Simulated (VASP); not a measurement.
# HfSiO4 (P6/mmm) in VASP: further runs

Runs on HfSiO4. Level: PBE. Tasks: relaxation of cell and atoms.

Everything below comes from runs of VASP 6.6.1. Logs are shortened: lines on timing, memory, paths and dates and some standing lists are left out, and cuts for length are marked.

### 1 The crystal as given

The structure is hexagonal, space group P6/mmm (No. 191). Conventional cell: a = 3.260 Å, b = 3.260 Å, c = 6.594 Å, α = 90.00°, β = 90.00°, γ = 120.00°. Hf (site symmetry 6/mmm) is surrounded by 12 O at 2.58 Å. Si (site symmetry 6/mmm) is surrounded by 12 O at 2.43 Å. O (site symmetry 3m) is surrounded by 3 O at 1.88 Å.

The cell was built by a generator and needn't be a form met in nature.

### 2 Relaxation of cell and atoms, PBE

The input, INCAR:

```
PREC = Normal
ENCUT = 520
EDIFF = 1E-4
ISMEAR = 0
SIGMA = 0.15
LREAL = False
LASPH = True
NELM = 60
ALGO = Fast
ISIF = 3
LWAVE = False
LCHARG = False
GGA = PE
IBRION = 2
NSW = 24
EDIFFG = -0.08
```

The input, KPOINTS:

```
Automatic mesh
0
Gamma
  5 5 2
```

The input, POSCAR:

```
HfSiO4
1.0
    3.2598738500      0.0000000000      0.0000000000
   -1.6299369300      2.8231335700      0.0000000000
    0.0000000000      0.0000000000      6.5942824500
Hf Si O
1 1 4
Direct
    0.0000000000      0.0000000000      0.5000000000
    0.0000000000      0.0000000000      0.0000000000
    0.3333333300      0.6666666700      0.7665540000
    0.3333333300      0.6666666700      0.2334460000
    0.6666666700      0.3333333300      0.7665540000
    0.6666666700      0.3333333300      0.2334460000
```

Potentials or basis: VASP PAW PBE potentials, release 64 (Hf_pv, Si, O).

Run with:

```console
cat potpaw_PBE.64/Hf_pv/POTCAR potpaw_PBE.64/Si/POTCAR potpaw_PBE.64/O/POTCAR > POTCAR
mpirun -np 1 vasp_std > vasp.out
```

OUTCAR:

```text
PREC = Normal
   ENCUT = 520
   EDIFF = 1E-4
   ISMEAR = 0
   LREAL = False
   LASPH = True
   NELM = 60
   ISIF = 3
   GGA = PE
   IBRION = 2
   NSW = 24
   EDIFFG = -0.08

 ion  position               nearest neighbor table
   1  0.000  0.000  0.500-   3 2.58   4 2.58   5 2.58   6 2.58   5 2.58   6 2.58   3 2.58   4 2.58
                             5 2.58   6 2.58   3 2.58   4 2.58   2 3.30   2 3.30
   2  0.000  0.000  0.000-   3 2.43   4 2.43   5 2.43   6 2.43   5 2.43   6 2.43   3 2.43   4 2.43
                             5 2.43   6 2.43   3 2.43   4 2.43   1 3.30   1 3.30
   3  0.333  0.667  0.767-   5 1.88   5 1.88   5 1.88   2 2.43   2 2.43   2 2.43   1 2.58   1 2.58
                             1 2.58
   4  0.333  0.667  0.233-   6 1.88   6 1.88   6 1.88   2 2.43   2 2.43   2 2.43   1 2.58   1 2.58
                             1 2.58
   5  0.667  0.333  0.767-   3 1.88   3 1.88   3 1.88   2 2.43   2 2.43   2 2.43   1 2.58   1 2.58
                             1 2.58
   6  0.667  0.333  0.233-   4 1.88   4 1.88   4 1.88   2 2.43   2 2.43   2 2.43   1 2.58   1 2.58
                             1 2.58

  LATTYP: Found a hexagonal cell.
 ALAT       =     3.2598738500
 C/A-ratio  =     2.0228643050

  Lattice vectors:

 A1 = (   3.2598738500,   0.0000000000,   0.0000000000)
 A2 = (  -1.6299369300,   2.8231335700,   0.0000000000)
 A3 = (   0.0000000000,   0.0000000000,   6.5942824500)

Analysis of symmetry for initial positions (statically):
=====================================================================
 Subroutine PRICEL returns:
 Original cell was already a primitive cell.

 Routine SETGRP: Setting up the symmetry group for a
 hexagonal supercell.

 Subroutine GETGRP returns: Found 24 space group operations
 (whereof 24 operations were pure point group operations)
 out of a pool of 24 trial point group operations.

The static configuration has the point symmetry D_6h.

Analysis of symmetry for dynamics (positions and initial velocities):
=====================================================================
 Subroutine PRICEL returns:
 Original cell was already a primitive cell.

 Routine SETGRP: Setting up the symmetry group for a
 hexagonal supercell.

 Subroutine GETGRP returns: Found 24 space group operations
 (whereof 24 operations were pure point group operations)
 out of a pool of 24 trial point group operations.

The dynamic configuration has the point symmetry D_6h.

 Subroutine INISYM returns: Found 24 space group operations
 (whereof 24 operations are pure point group operations),
 and found     1 'primitive' translations

----------------------------------------------------------------------------------------

                                     Primitive cell

  volume of cell :      60.6876

  direct lattice vectors                    reciprocal lattice vectors
     3.259873850  0.000000000  0.000000000     0.306760337  0.177108163  0.000000000
    -1.629936930  2.823133570  0.000000000     0.000000000  0.354216326  0.000000000
     0.000000000  0.000000000  6.594282450     0.000000000  0.000000000  0.151646522

  length of vectors
     3.259873850  3.259873855  6.594282450     0.354216326  0.354216326  0.151646522

  position of ions in fractional coordinates (direct lattice)
     0.000000000  0.000000000  0.500000000
     0.000000000  0.000000000  0.000000000
     0.333333330  0.666666670  0.766554000
     0.333333330  0.666666670  0.233446000
     0.666666670  0.333333330  0.766554000
     0.666666670  0.333333330  0.233446000

  ion indices of the primitive-cell ions
   primitive index   ion index
                 1           1
                 2           2
                 3           3
                 4           4
                 5           5
                 6           6

----------------------------------------------------------------------------------------

 KPOINTS: Automatic mesh

Automatic generation of k-mesh.
 Grid dimensions read from file:
 generate k-points for:    5    5    2

 Generating k-lattice:

  Cartesian coordinates                     Fractional coordinates (reciprocal lattice)
     0.061352067  0.035421633  0.000000000     0.200000000  0.000000000  0.000000000
     0.000000000  0.070843265  0.000000000     0.000000000  0.200000000  0.000000000
     0.000000000  0.000000000  0.075823261     0.000000000  0.000000000  0.500000000

  Length of vectors
     0.070843265  0.070843265  0.075823261

  Shift w.r.t. Gamma in fractional coordinates (k-lattice)
     0.000000000  0.000000000  0.000000000

 Subroutine IBZKPT returns following result:
 ===========================================

 Found     10 irreducible k-points:

 Following reciprocal coordinates:
            Coordinates               Weight
  0.000000  0.000000  0.000000      1.000000
  0.200000  0.000000  0.000000      6.000000
  0.400000  0.000000  0.000000      6.000000
  0.200000  0.200000  0.000000      6.000000
  0.400000  0.200000  0.000000      6.000000
  0.000000  0.000000  0.500000      1.000000
  0.200000  0.000000  0.500000      6.000000
  0.400000  0.000000  0.500000      6.000000
  0.200000  0.200000  0.500000      6.000000
  0.400000  0.200000  0.500000      6.000000
   k-points           NKPTS =     10   k-points in BZ     NKDIM =     10   number of bands    NBANDS=     23
   number of dos      NEDOS =    301   number of ions     NIONS =      6
   total plane-waves  NPLWV =  12960
   dimension x,y,z NGX =    18 NGY =   18 NGZ =   40
   dimension x,y,z NGXF=    36 NGYF=   36 NGZF=   80
   ions per type =               1   1   4
   NGX,Y,Z   is equivalent  to a cutoff of   9.18,  9.18, 10.08 a.u.
   NGXF,Y,Z  is equivalent  to a cutoff of  18.36, 18.36, 20.17 a.u.
 SYSTEM =  unknown system
   PREC   = normal    normal or accurate (medium, high low for compatibility)
   ISTART =      0    job   : 0-new  1-cont  2-samecut
   ICHARG =      2    charge: 1-file 2-atom 10-const
   ISPIN  =      1    spin polarized calculation?
   LNONCOLLINEAR =      F non collinear calculations
   LSORBIT =      F    spin-orbit coupling
   LASPH  =      T    aspherical Exc in radial PAW
   ENCUT  =  520.0 eV  38.22 Ry    6.18 a.u.   6.06  6.06 12.26*2*pi/ulx,y,z
   NELM   =     60;   NELMIN=  2; NELMDL= -5     # of ELM steps
   EDIFF  = 0.1E-03   stopping-criterion for ELM
   LREAL  =      F    real-space projection
   EDIFFG = -.8E-01   stopping-criterion for IOM
   NSW    =     24    number of steps for IOM
   IBRION =      2    ionic relax: 0-MD 1-quasi-New 2-CG
   NFREE  =      1    steps in history (QN), initial steepest desc. (CG)
   ISIF   =      3    stress and relaxation
   ISYM   =      2    0-nonsym 1-usesym 2-fastsym
   POTIM  = 0.5000    time-step for ionic-motion
   TEBEG  =    0.0;   TEEND  =   0.0 temperature during run
   PSTRESS=    0.0 pullay stress
   NELECT =      38.0000    total number of electrons
   NUPDOWN=      -1.0000    fix difference up-down
   EMIN   =  10.00;   EMAX   =-10.00  energy-range for DOS
   EFERMI =   0.00;   METHOD = LEGACY
   ISMEAR =     0;   SIGMA  =   0.15  broadening in eV -4-tet -1-fermi 0-gaus
   EFERMI_NEDOS =   21; number of points for ismear=-14 and -15
   IALGO  =     68    algorithm
   IMIX   =      4    mixing-type and parameters
     AMIX     =   0.40;   BMIX     =  1.00
     AMIX_MAG =   1.60;   BMIX_MAG =  1.00
  volume/ion in A,a.u.               =      10.11        68.26
  Fermi-wavevector in a.u.,A,eV,Ry     =   1.400563  2.646681 26.688887  1.961578
  Thomas-Fermi vector in A             =   2.523511
   LORBIT       =      0    0 simple, 1 ext, 2 COOP (PROOUT), +10 PAW based schemes
   GGA     = PE    functional components
   LHFCALC =     F    Hartree Fock is set to
   AEXX    =    0.0000 exact exchange contribution
   IVDW    =     0    specifies the selected vdW correction
   LEPSILON=     F    determine dielectric tensor
   LRPA    =     F    only Hartree local field effects (RPA)
 conjugate gradient relaxation of ions
 non-spin polarized calculation
 RMM-DIIS sequential band-by-band and
 Gauss-broadening in eV      SIGMA  =   0.15
  energy-cutoff  :      520.00
  volume of cell :       60.69
 maximum number of plane-waves:      1648
   NGX = 13   NGY = 13   NGZ = 25

--------------------------------------- Ionic step        1  -------------------------------------------

 number of electron      38.0000103 magnetization

 Free energy of the ion-electron system (eV)
  ---------------------------------------------------
  ext. energy  EPLUGINS =         0.00000000
  ---------------------------------------------------
  free energy    TOTEN  =       -33.33331986 eV

  energy without entropy =      -33.29905451  energy(sigma->0) =      -33.31618718

------------------------ aborting loop because EDIFF is reached ----------------------------------------

  FORCE on cell =-STRESS in cart. coord.  units (eV):
  Direction    XX          YY          ZZ          XY          YZ          ZX
  --------------------------------------------------------------------------------------
  -------------------------------------------------------------------------------------
  Total       16.2956619     16.2956619    -11.2771262     -0.0000000     -0.0000000     -0.0000000
  in kB      430.2122995    430.2123004   -297.7208557     -0.0000008     -0.0000000     -0.0000000
  external PRESSURE =     187.5679147 kB  Pullay stress =       0.0000000 kB
[... 101 lines left out ...]
  FREE ENERGIE OF THE ION-ELECTRON SYSTEM (eV)
  ---------------------------------------------------
  free  energy   TOTEN  =       -36.9896758208 eV

  energy  without entropy=      -36.9508184963  energy(sigma->0) =      -36.97024716

[... ionic steps 4 to 9 ...]

--------------------------------------- Ionic step       10  -------------------------------------------

 number of electron      38.0000108 magnetization

------------------------ aborting loop because EDIFF is reached ----------------------------------------

  FORCE on cell =-STRESS in cart. coord.  units (eV):
  Direction    XX          YY          ZZ          XY          YZ          ZX
  --------------------------------------------------------------------------------------
  -------------------------------------------------------------------------------------
  Total       -0.1326436     -0.1326436     -0.6560474      0.0000000     -0.0000000      0.0000000
  in kB       -3.3579923     -3.3579923    -16.6084275      0.0000000     -0.0000000      0.0000000
  external PRESSURE =      -7.7748040 kB  Pullay stress =       0.0000000 kB
[... 65 lines left out ...]
  energy  without entropy=      -38.4733577517  energy(sigma->0) =      -38.48739972

--------------------------------------- Ionic step       12  -------------------------------------------

 number of electron      38.0000075 magnetization

 Free energy of the ion-electron system (eV)
  ---------------------------------------------------
  ext. energy  EPLUGINS =         0.00000000
  ---------------------------------------------------
  free energy    TOTEN  =       -38.50337127 eV

  energy without entropy =      -38.47623171  energy(sigma->0) =      -38.48980149

 E-fermi :   5.9165     XC(G=0): -11.8192

 val. band max:        5.8062458927   @ k =   0.2000   0.2000   0.0000
 cond. band min:       5.9336565328   @ k =   0.2000   0.2000   0.5000
 fundamental gap:      0.1274106401
 Fermi energy:         5.9165157570

 k-point     1 :       0.0000    0.0000    0.0000
  band No.  band energies     occupation
      1     -25.7048      2.00000
      2     -25.3446      2.00000
      3     -25.3446      2.00000
      4     -14.5155      2.00000
      5     -13.2967      2.00000
      6      -9.7392      2.00000
[... 282 lines left out ...]
  FREE ENERGIE OF THE ION-ELECTRON SYSTEM (eV)
  ---------------------------------------------------
  free  energy   TOTEN  =       -38.5033712740 eV

  energy  without entropy=      -38.4762317081  energy(sigma->0) =      -38.48980149

 reached required accuracy - stopping structural energy minimisation
```

Run time: 60 s. Hardware: 1 thread of Intel Xeon Platinum 8488C (Sapphire Rapids), shared host; peak memory 0.15 GiB.

Results:

```
Free energy                            : -38.5034 eV
Relaxed volume                         : 10.50 Å³/atom
Relaxed cell                           : a = 3.590 Å, b = 3.590 Å, c = 5.648 Å, α = 90.00°, β = 90.00°, γ = 120.00°
Space group after relaxing (to 0.05 Å) : P6/mmm (No. 191)
Energy gained by relaxing              : 861.7 meV/atom
Ionic steps                            : 12
Pressure after relaxing                : 0.2 GPa
Largest force after relaxing           : 0.011 eV/Å
Band gap on the k mesh                 : none (metal or under the smearing width)
```

Forces on the atoms (eV/Å):
```
Hf   0.000  0.000  0.000
Si   0.000  0.000  0.000
O    0.000  0.000 -0.011
O    0.000  0.000  0.011
O    0.000  0.000 -0.011
O    0.000  0.000  0.011
```

Step by step:
```tsv
step	energy change (eV)	largest force (eV/Å)	pressure (GPa)	volume (Å³)
1	0.0000	1.5315	18.76	60.69
2	-3.6155	2.1170	-17.66	70.59
3	-3.6564	2.0153	-19.77	71.22
4	-4.4796	0.2092	-4.95	61.76
5	-4.7164	0.6013	-13.21	64.72
6	-4.8909	0.2551	15.18	57.12
7	-5.0420	0.3720	2.18	60.02
8	-5.0870	0.3391	1.65	60.74
9	-5.1652	0.1639	-0.52	62.86
10	-5.1675	0.1166	-0.78	63.29
11	-5.1681	0.0922	1.26	62.78
12	-5.1701	0.0106	0.24	63.02
```

Final structure:
```cif
data_structure
_symmetry_space_group_name_H-M 'P 1'
_symmetry_Int_Tables_number 1
_cell_length_a 3.5895
_cell_length_b 3.5895
_cell_length_c 5.6482
_cell_angle_alpha 90.000
_cell_angle_beta 90.000
_cell_angle_gamma 120.000
_cell_volume 63.02
loop_
_atom_site_label
_atom_site_type_symbol
_atom_site_fract_x
_atom_site_fract_y
_atom_site_fract_z
_atom_site_occupancy
Hf1 Hf 0.00000 0.00000 0.50000 1
Si1 Si 0.00000 0.00000 0.00000 1
O1 O 0.33333 0.66667 0.72147 1
O2 O 0.33333 0.66667 0.27853 1
O3 O 0.66667 0.33333 0.72147 1
O4 O 0.66667 0.33333 0.27853 1
```

Caveat: the k mesh is coarse (spacing up to 0.48 Å⁻¹), so the values aren't converged; the relaxation stopped at a loose force limit of 0.08 eV/Å, so its end isn't a converged minimum.

### 3 Relaxation of cell and atoms, PBE

This run uses another cell than the first one, of 12.49 Å³/atom, 1.235 times its volume.

INCAR is that of step 2.

The input, KPOINTS:

```
Automatic mesh
0
Gamma
  3 3 4
```

The input, POSCAR:

```
HfSiO4
1.0
    4.3617197800      0.0000000000      0.0000000000
    0.0000000000      4.3617197800      0.0000000000
    0.0000000000      0.0000000000      3.9401159200
Hf Si O
1 1 4
Direct
    0.5000000000      0.5000000000      0.5000000000
    0.0000000000      0.0000000000      0.0000000000
    0.0000000000      0.7298214800      0.5000000000
    0.0000000000      0.2701785200      0.5000000000
    0.2701785200      0.0000000000      0.5000000000
    0.7298214800      0.0000000000      0.5000000000
```

Potentials or basis: VASP PAW PBE potentials, release 64 (Hf_pv, Si, O).

Run with:

```console
cat potpaw_PBE.64/Hf_pv/POTCAR potpaw_PBE.64/Si/POTCAR potpaw_PBE.64/O/POTCAR > POTCAR
mpirun -np 1 vasp_std > vasp.out
```

Run time: 86 s. Hardware: 1 thread of Intel Xeon Platinum 8488C (Sapphire Rapids), shared host; peak memory 0.15 GiB.

The run converged. Its results:

* Free energy: -38.3658 eV
* Relaxed volume: 10.35 Å³/atom
* Relaxed cell: a = 4.894 Å, b = 4.894 Å, c = 2.593 Å, α = 90.00°, β = 90.00°, γ = 90.00°
* Space group after relaxing (to 0.05 Å): P4/mmm (No. 123)
* Energy gained by relaxing: 1178.2 meV/atom
* Ionic steps: 24
* Pressure after relaxing: 0.3 GPa
* Largest force after relaxing: 0.069 eV/Å
* Band gap on the k mesh: none (metal or under the smearing width)

Forces on the atoms (eV/Å):
```
Hf   0.000  0.000  0.000
Si   0.000  0.000  0.000
O    0.000  0.069  0.000
O    0.000 -0.069  0.000
O   -0.069  0.000  0.000
O    0.069  0.000  0.000
```

Stress tensor (GPa, compression positive):
```
0.25 0.00 0.00
0.00 0.25 0.00
0.00 0.00 0.50
```

The path:
```tsv
step	energy change (eV)	largest force (eV/Å)	pressure (GPa)	volume (Å³)
1	0.0000	6.2290	23.01	74.96
2	-3.6605	1.1405	-17.58	95.70
3	-3.7703	1.4742	-13.67	90.76
4	-4.5076	2.3481	3.07	79.03
5	-4.6464	0.5969	-2.39	81.70
6	-4.8734	0.0527	-1.24	78.38
7	-5.1205	0.2928	0.60	73.64
8	-5.4753	1.6699	8.27	64.03
9	4.0248	1.7420	146.42	44.28
10	-5.5628	2.1898	8.93	62.94
11	-5.4660	3.6781	30.29	53.69
12	-5.8379	2.8857	11.47	60.00
13	-5.9051	3.6554	17.86	56.85
14	-5.9517	3.6339	18.07	56.56
15	-6.0308	3.3413	19.92	55.67
16	-6.1078	3.2103	19.34	55.88
17	-6.3192	2.8070	16.65	56.50
18	-6.6571	2.0228	11.60	57.76
19	-7.0234	0.5417	4.82	60.33
20	-7.0617	0.2007	2.38	61.55
21	-7.0615	0.1336	2.55	61.43
22	-7.0657	0.0559	1.86	61.63
23	-7.0690	0.0949	0.42	62.04
24	-7.0694	0.0690	0.33	62.11
```

Final structure:
```
Hf Si O
1.0
     4.89392    0.00000    0.00000
     0.00000    4.89392    0.00000
     0.00000    0.00000    2.59310
Hf Si O
1 1 4
Cartesian
  2.4470 2.4470 1.2965
  0.0000 0.0000 0.0000
  0.0000 3.4434 1.2965
  0.0000 1.4505 1.2965
  1.4505 0.0000 1.2965
  3.4434 0.0000 1.2965
```

Levels at points of the mesh, in eV from the Fermi level:
```
           k point  band 16  band 17  band 18  band 19  band 20  band 21  band 22  band 23
(0.00, 0.00, 0.00)    -1.69    -1.21    -0.93    -0.93     0.34     1.56     2.82     4.37
(0.00, 0.00, 0.50)    -2.58    -1.53    -1.53    -0.31    -0.31     0.62     3.26     4.00
```

Caveat: the k mesh is coarse (spacing up to 0.48 Å⁻¹), so the values aren't converged; the volume moved by over 15 % at a fixed basis, so the end points are rough; the relaxation stopped at a loose force limit of 0.08 eV/Å, so its end isn't a converged minimum. The run has no spin-orbit coupling, so splittings on Hf are missing.
